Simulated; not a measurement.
The elements of this relaxed trial crystal are hidden behind letters.

```
lattice vectors (Å)
   4.3263   -6.1121    0.0000
   4.3263    6.1121    0.0000
   0.0000    0.0000    4.3200
fractional positions
X 0.0000 0.0000 0.5000
Z 0.0000 0.5000 0.0000
Z 0.5000 0.5000 0.5000
Z 0.5000 0.0000 0.0000
Q 0.7380 0.7380 0.0000
Q 0.7441 0.2559 0.5000
Q 0.2559 0.7441 0.5000
Q 0.2620 0.2620 0.0000
```

All numbers below come from DFT PBE, scalar-relativistic, plane waves, PAW. Settings of the last relaxation (8-atom cell): 420 eV, 6×6×10 k points, Gaussian smearing of 0.10 eV, no spin polarisation.

```
Space group                               : Cmmm (No. 65)
Conventional cell                         : a = 8.653 Å, b = 12.224 Å, c = 4.320 Å
Volume per atom                           : 28.56 Å³
Density                                   : 6.16 g/cm³
Formation energy                          : −0.12 eV/atom
Gap on the 6×6×10 mesh of the 8-atom cell : 0 eV (the bands meet within 0.015 eV)
```

Energies are uncorrected and count from the elements' standard states at the same level.

Question: X is a p-block element of period 5, Z is a p-block element of period 4 and Q is a p-block element of period 5. Which elements are they?

Answer: X = Sn, Z = Ge, Q = Te, so the formula is SnGe3Te4. Density times volume gives a mean mass of 6.16 × 28.56/1.6605 = 105.9 u per atom, and this set has 105.9 u. Sn is surrounded by 6 Te at 3.13 Å; Ge on a site of symmetry 2/m has 6 Te at 3.06 Å; around Te on a site of symmetry 2mm lie 4 Ge at 2.98–3.06 Å and 2 Sn at 3.13 Å; 2 more sites not described. Other sets within the hints have nearly the same mass, so mass alone doesn't settle it; this one was computed.

These runs have no spin–orbit coupling, which can matter for Te. The zero gap may come from the functional, which often closes small gaps, or the cell may be a true semimetal. A later test with randomly moved atoms led to a structure 15 meV/atom lower, so this end is a saddle point or a shallow minimum.

Wall-clock times with 8 atoms in the input, where recorded: PBE single point, 2.1 s; PBE cell relaxation, 15 s. They ran on 4 threads of AMD EPYC 9R45 (Zen 5). Launch command: `dft run input.yaml --threads 4 --pin off --max-ram 8192MiB --backend cpu --events-out ev --progress --plain --runs-dir out`. Each time covers all that its run computed. The hosts were shared, and the program was a development build.
